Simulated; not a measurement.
**Is this Sn2GeO3 structure stable?**

The cell was found from a structure generator's guess, not taken from experiment.

Theory: DFT PBE, scalar-relativistic, plane waves, PAW. Cutoff 420 eV, Γ-centred 8×2×8 mesh (12-atom cell), Gaussian smearing of 0.02 eV, no spin polarisation.

```cif
data_structure
_symmetry_space_group_name_H-M 'P 1'
_symmetry_Int_Tables_number 1
_cell_length_a 3.5324
_cell_length_b 14.8706
_cell_length_c 4.1342
_cell_angle_alpha 90.000
_cell_angle_beta 90.000
_cell_angle_gamma 90.000
_cell_volume 217.17
loop_
_atom_site_label
_atom_site_type_symbol
_atom_site_fract_x
_atom_site_fract_y
_atom_site_fract_z
_atom_site_occupancy
Sn1 Sn 0.00000 0.92153 0.47703 1
Sn2 Sn 0.00000 0.59371 0.51836 1
Sn3 Sn 0.50000 0.07847 0.97703 1
Sn4 Sn 0.50000 0.40630 0.01835 1
Ge1 Ge 0.00000 0.26082 0.55823 1
Ge2 Ge 0.50000 0.73918 0.05823 1
O1 O 0.00000 0.32125 0.97288 1
O2 O 0.00000 0.99002 0.97822 1
O3 O 0.00000 0.66565 0.99527 1
O4 O 0.50000 0.33435 0.49527 1
O5 O 0.50000 0.00998 0.47822 1
O6 O 0.50000 0.67875 0.47288 1
```

Formation energies are uncorrected and refer to the elements' standard structures at the same level (O₂ as a molecule). The references include grey tin.

Question: These tests were run: energy against the elements; phonons on a 2×1×2 q mesh. What do they show?

Answer:

```tsv
test	result
energy against the elements	−1.181 eV/atom
phonons on a 2×1×2 q mesh	imaginary modes down to 52i cm⁻¹
```

It fails one test: phonons on a 2×1×2 q mesh. So it isn't even a local minimum.

Weakly bound directions are ill-defined at this level, which has no dispersion term. The run for the phonons used an 8×2×8 k mesh.

Wall-clock times, where recorded: PBE single point (12 atoms), 11 s; PBE cell relaxation (12 atoms), 44 s; PBE phonon run, 37 min. They ran on 4 threads of Intel Xeon Platinum 8175M (Skylake/Cascade Lake). Launch command: `dft run input.yaml --threads 4 --pin off --max-ram 8192MiB --backend cpu --events-out ev --progress --plain --runs-dir out`. The times give a sense of scale, and aren't a controlled comparison. The hosts were shared with other jobs. The program was a development build.
